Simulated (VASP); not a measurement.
# Ta16N15 (a cell with a defect) in VASP: relaxation of cell and atoms with PBE

Aim: the relaxation of cell and atoms of Ta16N15 (a cell with a defect) with PBE.

Program: VASP 6.6.1. These are calculated values, not measurements. Logs are shortened: lines on timing, memory, paths and dates and some standing lists are left out, and cuts for length are marked.

## Step 1: The structure

The cell holds a defect, 31 atoms: a = 7.621 Å, b = 7.621 Å, c = 7.621 Å, α = 109.47°, β = 109.47°, γ = 109.47°.

The cell was built by a generator and needn't be a form met in nature.

## Step 2: Relaxation of cell and atoms, PBE

Contents of INCAR:

```
PREC = Accurate
ENCUT = 600
EDIFF = 1E-7
ISMEAR = 1
SIGMA = 0.2
LREAL = False
LASPH = True
NELM = 100
ALGO = Normal
ISIF = 3
LWAVE = False
LCHARG = False
GGA = PE
IBRION = 2
NSW = 40
EDIFFG = -0.005
KPAR = 8
```

Contents of KPOINTS:

```
regular mesh
0
Gamma
  5 5 5
```

Contents of POSCAR:

```
Ta16N15
1.0
   -4.4000000000      4.4000000000      4.4000000000
    4.4000000000     -4.4000000000      4.4000000000
    4.4000000000      4.4000000000     -4.4000000000
Ta N
16 15
Direct
    0.0000000000      0.2500000000      0.7500000000
    0.0000000000      0.5000000000      0.5000000000
    0.0000000000      0.7500000000      0.2500000000
    0.2500000000      0.0000000000      0.7500000000
    0.0000000000      0.0000000000      0.0000000000
    0.2500000000      0.2500000000      0.5000000000
    0.2500000000      0.5000000000      0.2500000000
    0.5000000000      0.7500000000      0.7500000000
    0.2500000000      0.7500000000      0.0000000000
    0.5000000000      0.0000000000      0.5000000000
    0.5000000000      0.2500000000      0.2500000000
    0.7500000000      0.5000000000      0.7500000000
    0.5000000000      0.5000000000      0.0000000000
    0.7500000000      0.7500000000      0.5000000000
    0.7500000000      0.0000000000      0.2500000000
    0.7500000000      0.2500000000      0.0000000000
    0.5000000000      0.0000000000      0.0000000000
    0.5000000000      0.2500000000      0.7500000000
    0.7500000000      0.5000000000      0.2500000000
    0.5000000000      0.5000000000      0.5000000000
    0.7500000000      0.7500000000      0.0000000000
    0.7500000000      0.0000000000      0.7500000000
    0.0000000000      0.2500000000      0.2500000000
    0.7500000000      0.2500000000      0.5000000000
    0.0000000000      0.5000000000      0.0000000000
    0.0000000000      0.7500000000      0.7500000000
    0.2500000000      0.0000000000      0.2500000000
    0.0000000000      0.0000000000      0.5000000000
    0.2500000000      0.2500000000      0.0000000000
    0.2500000000      0.5000000000      0.7500000000
    0.2500000000      0.7500000000      0.5000000000
```

Potentials or basis: VASP PAW PBE potentials, release 64 (Ta_pv, N).

Run with:

```console
$ cat potpaw_PBE.64/Ta_pv/POTCAR potpaw_PBE.64/N/POTCAR > POTCAR
$ mpirun -np 8 vasp_std > vasp.out
```

OUTCAR:

```text
PREC = Accurate
   ENCUT = 600
   EDIFF = 1E-7
   ISMEAR = 1
   LREAL = False
   LASPH = True
   NELM = 100
   ISIF = 3
   GGA = PE
   IBRION = 2
   NSW = 40
   EDIFFG = -0.005

 ion  position               nearest neighbor table
   1  0.000  0.250  0.750-  22 2.20  24 2.20  25 2.20  28 2.20  29 2.20  30 2.20  12 3.11  13 3.11
                            16 3.11   2 3.11   4 3.11   5 3.11   6 3.11   7 3.11   9 3.11  15 3.11
   2  0.000  0.500  0.500-  19 2.20  23 2.20  24 2.20  26 2.20  30 2.20  31 2.20   9 3.11  12 3.11
                            14 3.11   1 3.11   3 3.11   4 3.11   6 3.11   7 3.11   8 3.11  16 3.11
   3  0.000  0.750  0.250-  19 2.20  21 2.20  25 2.20  27 2.20  28 2.20  31 2.20  10 3.11  14 3.11
                            15 3.11   2 3.11   4 3.11   5 3.11   6 3.11   7 3.11   9 3.11  12 3.11
   4  0.250  0.000  0.750-  17 2.20  18 2.20  26 2.20  28 2.20  29 2.20  31 2.20  11 3.11  13 3.11
                            16 3.11   1 3.11   5 3.11   6 3.11   8 3.11   9 3.11  10 3.11   3 3.11
   5  0.000  0.000  0.000-  21 2.20  22 2.20  23 2.20  26 2.20  27 2.20  29 2.20  11 3.11  15 3.11
                            16 3.11   1 3.11   3 3.11   4 3.11   6 3.11   7 3.11   9 3.11  14 3.11
   6  0.250  0.250  0.500-  18 2.20  20 2.20  23 2.20  27 2.20  28 2.20  30 2.20  11 3.11  12 3.11
                            13 3.11   1 3.11   2 3.11   4 3.11   7 3.11   8 3.11  10 3.11   5 3.11
   7  0.250  0.500  0.250-  20 2.20  23 2.20  25 2.20  29 2.20  31 2.20  10 3.11  11 3.11  13 3.11
                            14 3.11   2 3.11   3 3.11   6 3.11   8 3.11   9 3.11   1 3.11   5 3.11
   8  0.500  0.750  0.750-  17 2.20  20 2.20  21 2.20  22 2.20  30 2.20  31 2.20  14 3.11  15 3.11
                            16 3.11   4 3.11   5 3.11   9 3.11  10 3.11  12 3.11  13 3.11   7 3.11
   9  0.250  0.750  0.000-  17 2.20  25 2.20  26 2.20  27 2.20  30 2.20  10 3.11  11 3.11  13 3.11
[... 16 lines left out ...]
  18  0.500  0.250  0.750-   4 2.20   6 2.20  10 2.20  12 2.20  13 2.20  16 2.20
  19  0.750  0.500  0.250-   2 2.20   3 2.20  11 2.20  13 2.20  14 2.20  16 2.20
  20  0.500  0.500  0.500-   6 2.20   7 2.20   8 2.20  11 2.20  12 2.20  14 2.20
  21  0.750  0.750  0.000-   3 2.20   5 2.20   8 2.20  12 2.20  13 2.20  15 2.20
  22  0.750  0.000  0.750-   1 2.20   5 2.20   8 2.20  10 2.20  14 2.20  16 2.20
  23  0.000  0.250  0.250-   2 2.20   5 2.20   6 2.20   7 2.20  15 2.20  16 2.20
  24  0.750  0.250  0.500-   1 2.20   2 2.20  10 2.20  11 2.20  12 2.20  15 2.20
  25  0.000  0.500  0.000-   1 2.20   3 2.20   7 2.20   9 2.20  12 2.20  16 2.20
  26  0.000  0.750  0.750-   2 2.20   4 2.20   5 2.20   9 2.20  12 2.20  14 2.20
  27  0.250  0.000  0.250-   3 2.20   5 2.20   6 2.20   9 2.20  10 2.20  11 2.20
  28  0.000  0.000  0.500-   1 2.20   3 2.20   4 2.20   6 2.20  14 2.20  15 2.20
  29  0.250  0.250  0.000-   1 2.20   4 2.20   5 2.20   7 2.20  11 2.20  13 2.20
  30  0.250  0.500  0.750-   1 2.20   2 2.20   6 2.20   8 2.20   9 2.20  13 2.20
  31  0.250  0.750  0.500-   2 2.20   3 2.20   4 2.20   7 2.20   8 2.20  10 2.20

  LATTYP: Found a body centered cubic cell.
 ALAT       =     8.8000000000

  Lattice vectors:

 A1 = (  -4.4000000000,   4.4000000000,   4.4000000000)
 A2 = (   4.4000000000,  -4.4000000000,   4.4000000000)
 A3 = (   4.4000000000,   4.4000000000,  -4.4000000000)

Analysis of symmetry for initial positions (statically):
=====================================================================
 Subroutine PRICEL returns:
 Original cell was already a primitive cell.

 Routine SETGRP: Setting up the symmetry group for a
 body centered cubic supercell.

 Subroutine GETGRP returns: Found 48 space group operations
 (whereof  8 operations were pure point group operations)
 out of a pool of 48 trial point group operations.

The static configuration has the point symmetry D_2d.
 The point group associated with its full space group is O_h .

Analysis of symmetry for dynamics (positions and initial velocities):
=====================================================================
 Subroutine PRICEL returns:
 Original cell was already a primitive cell.

 Routine SETGRP: Setting up the symmetry group for a
 body centered cubic supercell.

 Subroutine GETGRP returns: Found 48 space group operations
 (whereof  8 operations were pure point group operations)
 out of a pool of 48 trial point group operations.

The dynamic configuration has the point symmetry D_2d.
 The point group associated with its full space group is O_h .

 Subroutine INISYM returns: Found 48 space group operations
 (whereof  8 operations are pure point group operations),
 and found     1 'primitive' translations

----------------------------------------------------------------------------------------

                                     Primitive cell

  volume of cell :     340.7360

  direct lattice vectors                    reciprocal lattice vectors
    -4.400000000  4.400000000  4.400000000     0.000000000  0.113636364  0.113636364
     4.400000000 -4.400000000  4.400000000     0.113636364  0.000000000  0.113636364
     4.400000000  4.400000000 -4.400000000     0.113636364  0.113636364  0.000000000

  length of vectors
     7.621023553  7.621023553  7.621023553     0.160706087  0.160706087  0.160706087

  position of ions in fractional coordinates (direct lattice)
     0.000000000  0.250000000  0.750000000
     0.000000000  0.500000000  0.500000000
     0.000000000  0.750000000  0.250000000
[... 94 lines left out ...]
  0.200000  0.200000  0.000000     24.000000
  0.400000  0.200000 -0.000000     24.000000
  0.200000  0.200000  0.200000      8.000000
 -0.200000  0.200000  0.200000      6.000000
 -0.400000  0.400000  0.200000     24.000000
 -0.400000 -0.400000  0.200000      8.000000
 -0.400000  0.400000  0.400000      6.000000
   k-points           NKPTS =     10   k-points in BZ     NKDIM =     10   number of bands    NBANDS=    150
   number of dos      NEDOS =    301   number of ions     NIONS =     31
   total plane-waves  NPLWV = 262144
   dimension x,y,z NGX =    64 NGY =   64 NGZ =   64
   dimension x,y,z NGXF=   128 NGYF=  128 NGZF=  128
   ions per type =              16  15
   NGX,Y,Z   is equivalent  to a cutoff of  13.96, 13.96, 13.96 a.u.
   NGXF,Y,Z  is equivalent  to a cutoff of  27.92, 27.92, 27.92 a.u.
 SYSTEM =  unknown system
   PREC   = accura    normal or accurate (medium, high low for compatibility)
   ISTART =      0    job   : 0-new  1-cont  2-samecut
   ICHARG =      2    charge: 1-file 2-atom 10-const
   ISPIN  =      1    spin polarized calculation?
   LNONCOLLINEAR =      F non collinear calculations
   LSORBIT =      F    spin-orbit coupling
   LASPH  =      T    aspherical Exc in radial PAW
   ENCUT  =  600.0 eV  44.10 Ry    6.64 a.u.  15.22 15.22 15.22*2*pi/ulx,y,z
   NELM   =    100;   NELMIN=  2; NELMDL= -5     # of ELM steps
   EDIFF  = 0.1E-06   stopping-criterion for ELM
   LREAL  =      F    real-space projection
   EDIFFG = -.5E-02   stopping-criterion for IOM
   NSW    =     40    number of steps for IOM
   IBRION =      2    ionic relax: 0-MD 1-quasi-New 2-CG
   NFREE  =      1    steps in history (QN), initial steepest desc. (CG)
   ISIF   =      3    stress and relaxation
   ISYM   =      2    0-nonsym 1-usesym 2-fastsym
   POTIM  = 0.5000    time-step for ionic-motion
   TEBEG  =    0.0;   TEEND  =   0.0 temperature during run
   PSTRESS=    0.0 pullay stress
   NELECT =     251.0000    total number of electrons
   NUPDOWN=      -1.0000    fix difference up-down
   EMIN   =  10.00;   EMAX   =-10.00  energy-range for DOS
   EFERMI =   0.00;   METHOD = LEGACY
   ISMEAR =     1;   SIGMA  =   0.20  broadening in eV -4-tet -1-fermi 0-gaus
   EFERMI_NEDOS =   21; number of points for ismear=-14 and -15
   IALGO  =     38    algorithm
   IMIX   =      4    mixing-type and parameters
     AMIX     =   0.40;   BMIX     =  1.00
     AMIX_MAG =   1.60;   BMIX_MAG =  1.00
  volume/ion in A,a.u.               =      10.99        74.17
  Fermi-wavevector in a.u.,A,eV,Ry     =   1.478518  2.793995 29.742562  2.186017
  Thomas-Fermi vector in A             =   2.592790
   LORBIT       =      0    0 simple, 1 ext, 2 COOP (PROOUT), +10 PAW based schemes
   GGA     = PE    functional components
   LHFCALC =     F    Hartree Fock is set to
   AEXX    =    0.0000 exact exchange contribution
   IVDW    =     0    specifies the selected vdW correction
   LEPSILON=     F    determine dielectric tensor
   LRPA    =     F    only Hartree local field effects (RPA)
 conjugate gradient relaxation of ions
 non-spin polarized calculation
 Methfessel and Paxton  Order N= 1 SIGMA  =   0.20
  energy-cutoff  :      600.00
  volume of cell :      340.74
 maximum number of plane-waves:     11393
 NGX is ok and might be reduce to    64
   NGX = 31   NGY = 31   NGZ = 31

--------------------------------------- Ionic step        1  -------------------------------------------

 number of electron     251.0000024 magnetization

 Free energy of the ion-electron system (eV)
  ---------------------------------------------------
  ext. energy  EPLUGINS =         0.00000000
  ---------------------------------------------------
  free energy    TOTEN  =      -340.18441307 eV

  energy without entropy =     -340.18760942  energy(sigma->0) =     -340.18547852

------------------------ aborting loop because EDIFF is reached ----------------------------------------

  FORCE on cell =-STRESS in cart. coord.  units (eV):
  Direction    XX          YY          ZZ          XY          YZ          ZX
  --------------------------------------------------------------------------------------
  -------------------------------------------------------------------------------------
  Total        5.0643539      5.0643539      5.0643539     -0.0000000      0.0000000     -0.0000000
  in kB       23.8131368     23.8131368     23.8131368     -0.0000000      0.0000000     -0.0000000
  external PRESSURE =      23.8131368 kB  Pullay stress =       0.0000000 kB
[... 176 lines left out ...]
  FREE ENERGIE OF THE ION-ELECTRON SYSTEM (eV)
  ---------------------------------------------------
  free  energy   TOTEN  =      -340.5410894123 eV

  energy  without entropy=     -340.5331653595  energy(sigma->0) =     -340.53844806

[... ionic steps 4 to 13 ...]

--------------------------------------- Ionic step       14  -------------------------------------------

 number of electron     251.0000018 magnetization

------------------------ aborting loop because EDIFF is reached ----------------------------------------
[... 125 lines left out ...]
--------------------------------------- Ionic step       16  -------------------------------------------

 number of electron     251.0000018 magnetization

 Free energy of the ion-electron system (eV)
  ---------------------------------------------------
  ext. energy  EPLUGINS =         0.00000000
  ---------------------------------------------------
  free energy    TOTEN  =      -340.85750063 eV

  energy without entropy =     -340.82841057  energy(sigma->0) =     -340.84780395

 E-fermi :   9.0537     XC(G=0): -13.2859

 val. band max:        9.0278982269   @ k =  -0.4000   0.4000   0.4000
 cond. band min:       9.0559291776   @ k =   0.2000   0.2000   0.2000
 fundamental gap:      0.0280309507
 Fermi energy:         9.0536841087

 k-point     1 :       0.0000    0.0000    0.0000
  band No.  band energies     occupation
      1     -27.3915      2.00000
      2     -27.3915      2.00000
      3     -27.3915      2.00000
      4     -27.2839      2.00000
      5     -27.2839      2.00000
      6     -27.2839      2.00000
[... 1389 lines left out ...]
    136      10.4439     -0.00000
    137      10.5955     -0.00000
 [bands above 137 left out]

------------------------ aborting loop because EDIFF is reached ----------------------------------------

  FORCE on cell =-STRESS in cart. coord.  units (eV):
  Direction    XX          YY          ZZ          XY          YZ          ZX
  --------------------------------------------------------------------------------------
  -------------------------------------------------------------------------------------
  Total       -0.0064554     -0.0064554     -0.0064554      0.0000000      0.0000000     -0.0000000
  in kB       -0.0301296     -0.0301296     -0.0301296      0.0000000      0.0000000     -0.0000000
  external PRESSURE =      -0.0301296 kB  Pullay stress =       0.0000000 kB
[... 46 lines left out ...]
  FREE ENERGIE OF THE ION-ELECTRON SYSTEM (eV)
  ---------------------------------------------------
  free  energy   TOTEN  =      -340.8575006316 eV

  energy  without entropy=     -340.8284105741  energy(sigma->0) =     -340.84780395

 reached required accuracy - stopping structural energy minimisation
```

It took 52 min on 8 MPI ranks of Intel Xeon Platinum 8488C (Sapphire Rapids), shared host; peak memory 0.91 GiB.

What came out:

| Item | Value |
| --- | --- |
| Free energy | -340.8575 eV |
| Relaxed volume | 11.07 Å³/atom |
| Relaxed cell | a = 7.640 Å, b = 7.640 Å, c = 7.640 Å, α = 109.47°, β = 109.47°, γ = 109.47° |
| Space group after relaxing (to 0.05 Å) | Im-3m (No. 229) |
| Energy gained by relaxing | 21.7 meV/atom |
| Ionic steps | 16 |
| Pressure after relaxing | 0.0 GPa |
| Band gap on the k mesh | none (metal or under the smearing width) |

Forces on the atoms (eV/Å):
```
Ta   0.000  0.000  0.000
Ta   0.000  0.000  0.000
Ta   0.000  0.000  0.000
Ta   0.000  0.000  0.000
Ta   0.000  0.000  0.000
Ta   0.000  0.000  0.000
Ta   0.000  0.000  0.001
Ta   0.000  0.000  0.000
Ta   0.000  0.001  0.000
Ta  -0.001  0.000  0.000
Ta   0.000  0.000  0.000
Ta   0.000  0.000  0.000
Ta   0.001  0.000  0.000
Ta   0.000 -0.001  0.000
Ta   0.000  0.000 -0.001
Ta   0.000  0.000  0.000
N    0.000 -0.002  0.002
N    0.000  0.000  0.000
N   -0.002  0.002  0.000
N    0.000  0.002 -0.002
N   -0.002  0.000  0.002
N    0.002  0.002  0.000
N    0.000  0.000  0.000
N    0.002  0.000  0.002
N    0.000 -0.002 -0.002
N    0.000  0.000  0.000
N    0.002 -0.002  0.000
N    0.000  0.002  0.002
N   -0.002  0.000 -0.002
N   -0.002 -0.002  0.000
N    0.002  0.000 -0.002
```

Step by step:
```csv
step,energy change (eV),largest force (eV/Å),pressure (GPa),volume (Å³)
1,0.0000,1.3888,2.38,340.74
2,-0.3548,0.8191,-5.53,348.86
3,-0.3567,0.7789,-6.06,349.47
4,-0.5784,0.4331,-3.62,346.80
5,-0.6684,0.0991,-0.59,343.93
6,-0.6684,0.1034,-0.47,343.81
7,-0.6715,0.0673,-0.10,343.38
8,-0.6723,0.0344,0.23,342.99
9,-0.6728,0.0240,0.02,343.22
10,-0.6728,0.0273,-0.04,343.27
11,-0.6729,0.0230,0.00,343.24
12,-0.6730,0.0147,0.06,343.18
13,-0.6730,0.0124,0.08,343.17
14,-0.6731,0.0062,-0.04,343.31
15,-0.6731,0.0065,-0.03,343.29
16,-0.6731,0.0028,0.00,343.27
```

Final structure:
```
CELL_PARAMETERS angstrom
-4.41090 4.41090 4.41090
4.41090 -4.41090 4.41090
4.41090 4.41090 -4.41090
ATOMIC_POSITIONS crystal
Ta 0.00000 0.25000 0.75000
Ta 0.00000 0.50000 0.50000
Ta 0.00000 0.75000 0.25000
Ta 0.25000 0.00000 0.75000
Ta 0.00000 0.00000 0.00000
Ta 0.25000 0.25000 0.50000
Ta 0.26703 0.51703 0.25000
Ta 0.50000 0.75000 0.75000
Ta 0.26703 0.75000 0.01703
Ta 0.50000 0.98297 0.48297
Ta 0.50000 0.25000 0.25000
Ta 0.75000 0.50000 0.75000
Ta 0.50000 0.51703 0.01703
Ta 0.73297 0.75000 0.48297
Ta 0.73297 0.98297 0.25000
Ta 0.75000 0.25000 0.00000
N 0.50000 0.99947 0.00053
N 0.50000 0.25000 0.75000
N 0.74947 0.50053 0.25000
N 0.50000 0.50053 0.49947
N 0.74947 0.75000 0.00053
N 0.74947 0.99947 0.74893
N 0.00000 0.25000 0.25000
N 0.74947 0.24893 0.49947
N 0.00107 0.50053 0.00053
N 0.00000 0.75000 0.75000
N 0.25053 0.99947 0.25000
N 0.99893 0.99947 0.49947
N 0.25053 0.25107 0.00053
N 0.25053 0.50053 0.75107
N 0.25053 0.75000 0.49947
```
